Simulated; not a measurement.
Clean, relaxed (110) surface of LuHg, space group Pm-3m (No. 221) (top face towards +c; held atoms: 1, 2):

```yaml
crystal:
  lattice:
    - [3.58967, 0.00000, 0.00000]
    - [0.00000, 5.07655, 0.00000]
    - [0.00000, 0.00000, 22.07655]
  atoms:
    - { symbol: Lu, position: [0.00000, 0.50000, 0.38502] }
    - { symbol: Hg, position: [0.50000, 0.00000, 0.38502] }
    - { symbol: Lu, position: [0.00000, 0.00000, 0.49908] }
    - { symbol: Hg, position: [0.50000, 0.50000, 0.49950] }
    - { symbol: Lu, position: [0.00000, 0.50000, 0.61448] }
    - { symbol: Hg, position: [0.50000, 0.00000, 0.61255] }
```

All numbers below come from DFT PBEsol, scalar-relativistic, plane waves, PAW. Plane waves to 420 eV, a k mesh through Γ of 8×6×1 on the computed 6-atom cell and Gaussian smearing (0.10 eV); no spin polarisation. The cell repeats along c with a dipole correction in the vacuum.

Li (atom) is adsorbed on the top face, one adsorbate per 18.2 Å², and relaxed from 3 starting sites (fractions of a and b). E_ads counts from the clean slab and the free adsorbate (spin-polarised where it has unpaired electrons); negative means bound. Heights count from the highest slab atom after relaxation. Δφ is the top face's. Δp counts per cell along +c. Bonded neighbours lie within 1.25 times the sum of covalent radii. With the adsorbate the cell is lengthened along c to keep the vacuum.

```tsv
start	ends at	E_ads (eV)	height (Å)	shortest contact	Δφ (eV)	Δp (e·Å)
top (Lu) at (0.00, 0.50)	(0.00, 0.50), 1 bonded neighbour	-1.34	2.21	Li–Lu 2.86 Å	-1.75	+0.159
hollow (Hg-Lu-Lu) at (0.50, 0.67)	(0.50, 0.00), 5 bonded neighbours	-1.87	2.32	Li–Hg 2.54 Å	-1.43	+0.133
bridge (Hg-Lu) at (0.25, 0.75)	(0.00, 0.00), 4 bonded neighbours	-2.10	2.03	Li–Hg 2.71 Å	-1.50	+0.137
```

The lowest end comes from the bridge (Hg-Lu) at (0.25, 0.75) start.

Each end is the local minimum or symmetric point that its start leads to. On a slab this thin, differences under about 0.1 eV aren't settled.

The slab is thin: the adsorbate also shifts the bottom face's work function by over 0.1 eV.

The adsorbed runs have no spin polarisation, so weakly bound open-shell ends lie too high.

Spin-orbit coupling is left out, which matters for the bands of heavy elements. The CsCl structure is a prototype's; whether LuHg takes it wasn't checked.

Wall-clock times, where recorded: PBEsol cell relaxation (2 atoms), 9.7 s; PBEsol relaxation (4 runs, 6 to 7 atoms), 49 s to 9.1 min each. They ran on 4 threads of Arm Neoverse V1. Launch command: `dft run input.yaml --threads 4 --pin off --max-ram 10240MiB --backend cpu --events-out ev --progress --plain --runs-dir out`. Each time covers all that its run computed. The hosts were shared, so the times are rough. The program was a development build.
